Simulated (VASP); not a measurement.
# SiC: transport in the constant relaxation-time approximation

SiC, P6_3mc (no. 186), 4 atoms in the cell. PBEsol, Boltzmann transport, constant relaxation time; PAW potentials Si, C (PBE set).

Dense mesh (KPOINTS_ELPH): 48 × 48 × 25.

## Input

INCAR:
```
SYSTEM = SiC
PREC = Accurate
ENCUT = 640
EDIFF = 1E-8
LREAL = .False.
LASPH = .True.
LWAVE = .False.
LCHARG = .False.
ALGO = Normal
NELM = 100
ISMEAR = 0
SIGMA = 0.01
EFERMI = MIDGAP
GGA = PS
ELPH_MODE = TRANSPORT
ELPH_SCATTERING_APPROX = CRTA
TRANSPORT_RELAXATION_TIME = 1E-14
ELPH_ISMEAR = -24
ELPH_SELFEN_TEMPS = 300 500 700 900
ELPH_SELFEN_CARRIER_DEN = -1e21 -1e20 -1e19 1e19 1e20 1e21
TRANSPORT_NEDOS = 5001
ELPH_FERMI_NEDOS = 5001
KPAR = 4
ELPH_NBANDS = 24
```

KPOINTS:
```
Automatic mesh
0
Gamma
  11 11 6
  0 0 0
```

KPOINTS_ELPH:
```
Automatic mesh
0
Gamma
  48 48 25
  0 0 0
```

POSCAR:
```
SiC
1.0
    3.0760000000      0.0000000000      0.0000000000
   -1.5380000000      2.6638941420      0.0000000000
    0.0000000000      0.0000000000      5.0480000000
Si C
2 2
Direct
    0.6666666667      0.3333333333      0.5000000000
    0.3333333333      0.6666666667      0.0000000000
    0.6666666667      0.3333333333      0.8850000000
    0.3333333333      0.6666666667      0.3850000000
```

Commands:
```
cat potpaw_PBE.64/Si/POTCAR potpaw_PBE.64/C/POTCAR > POTCAR
mpirun -np 4 vasp_std > vasp.out
```

## Result

- Electron mobility at 300 K (cm^2/(V s)): 47
- Hole mobility at 300 K (cm^2/(V s)): 10
- Electrons less holes for that mobility (10^18 cm^-3): 10.00
- Holes less electrons for that mobility (10^18 cm^-3): 10.00
- Seebeck coefficient under electron doping at 300 K (uV/K): -221
- Seebeck coefficient under hole doping at 300 K (uV/K): 285

Transport by carrier density, chemical potential or approximation:

| approximation | T (K) | electrons less holes (cm^-3) | conductivity (S/m) | mobility (cm^2/(V s)) | Seebeck (uV/K) |
|---|---|---|---|---|---|
| CRTA | 300 | -1.00e+21 | 1.87e+05 | 11.7 | 67.8 |
| CRTA | 300 | -1.00e+20 | 1.6e+04 | 9.98 | 118.2 |
| CRTA | 300 | -1.00e+19 | 1.61e+03 | 10 | 285.5 |
| CRTA | 300 | 1.00e+19 | 7.56e+03 | 47.2 | -220.6 |
| CRTA | 300 | 1.00e+20 | 6.78e+04 | 42.3 | -76.5 |
| CRTA | 300 | 1.00e+21 | 8.1e+05 | 50.5 | -44.3 |

Limits: Conductivity, mobility and heat conductivity scale with the typed relaxation time, here the same at all temperatures, so the change of scattering with temperature is missing; mobilities and Seebeck coefficients hold at a net 1e+19 electrons or 1e+19 holes per cm3, the lowest densities typed.

VASP 6.6.1 took 511 s on 4 cores (Intel Xeon Platinum 8488C (Sapphire Rapids)), a shared host.
